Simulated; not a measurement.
Method: DFT PBE, scalar-relativistic, plane waves, PAW. All cells share a 420 eV cutoff and Γ-centred k meshes spaced about 0.3 Å⁻¹ or finer (0.25 for metals, 2π included). Collinear spin where magnetic atoms keep a moment.

Structures of TiGa6, relaxed with PBE:

A. (no moments)

```cif
data_structure
_symmetry_space_group_name_H-M 'Fm-3m'
_symmetry_Int_Tables_number 225
_cell_length_a 7.9275
_cell_length_b 7.9275
_cell_length_c 7.9275
_cell_angle_alpha 90.000
_cell_angle_beta 90.000
_cell_angle_gamma 90.000
_cell_volume 498.21
loop_
_atom_site_label
_atom_site_type_symbol
_atom_site_symmetry_multiplicity
_atom_site_Wyckoff_symbol
_atom_site_fract_x
_atom_site_fract_y
_atom_site_fract_z
_atom_site_occupancy
Ti1 Ti 4 a 0.00000 0.00000 0.00000 1
Ga1 Ga 24 d 0.25000 0.75000 0.00000 1
```

B. (no moments)

```cif
data_structure
_symmetry_space_group_name_H-M 'P4/mmm'
_symmetry_Int_Tables_number 123
_cell_length_a 5.6015
_cell_length_b 5.6015
_cell_length_c 3.9404
_cell_angle_alpha 90.000
_cell_angle_beta 90.000
_cell_angle_gamma 90.000
_cell_volume 123.64
loop_
_atom_site_label
_atom_site_type_symbol
_atom_site_symmetry_multiplicity
_atom_site_Wyckoff_symbol
_atom_site_fract_x
_atom_site_fract_y
_atom_site_fract_z
_atom_site_occupancy
Ti1 Ti 1 b 0.00000 0.00000 0.50000 1
Ga1 Ga 4 j 0.74242 0.74242 0.00000 1
Ga2 Ga 2 e 0.00000 0.50000 0.50000 1
```

With PBE the energies per atom relative to A are: B −30 meV.

Problem. What do the differences become with r2SCAN (500 eV) at these PBE geometries?

Solution. The order stays B < A.

| cell | group | coarse PBE screen (meV/atom, to 10) | PBE, fine mesh (meV/atom) | r2SCAN at the PBE cell (meV/atom) | r2SCAN pressure (GPa) | gap PBE (eV) | gap r2SCAN (eV) |
| --- | --- | --- | --- | --- | --- | --- | --- |
| A | Fm-3m | 0 | 0 | 0 | -3.5 | 0.00 | 0.00 |
| B | P4/mmm | 0 | -30 | -40 | -3.3 | 0.00 | 0.00 |

Energies count from A, gaps are read on the mesh, and pressure is positive in compression.

Trial moments fell under 0.15 μB along the way in Fm-3m and P4/mmm; another start might hold them. With atoms moved at random, B came back. A had no clear such test and can be a saddle point.

Wall-clock times, where recorded: PBE single point (2 runs, 7 atoms), 14 to 44 s each on one thread; r2SCAN single point (2 runs, 7 atoms), 21 to 39 s each on one thread; PBE cell relaxation (2 runs, 7 atoms), 47 to 91 s each on one thread; PBE phonon run, 5.6 min on 3 threads. They ran on Intel Xeon at 2.7 GHz. Launch command of the longest: `dft run input.yaml --threads 3 --pin off --max-ram 7680MiB --backend cpu --events-out ev --progress --plain --runs-dir out`. Each time covers all that its run computed. The hosts were shared, so the times are rough. The program was a development build.
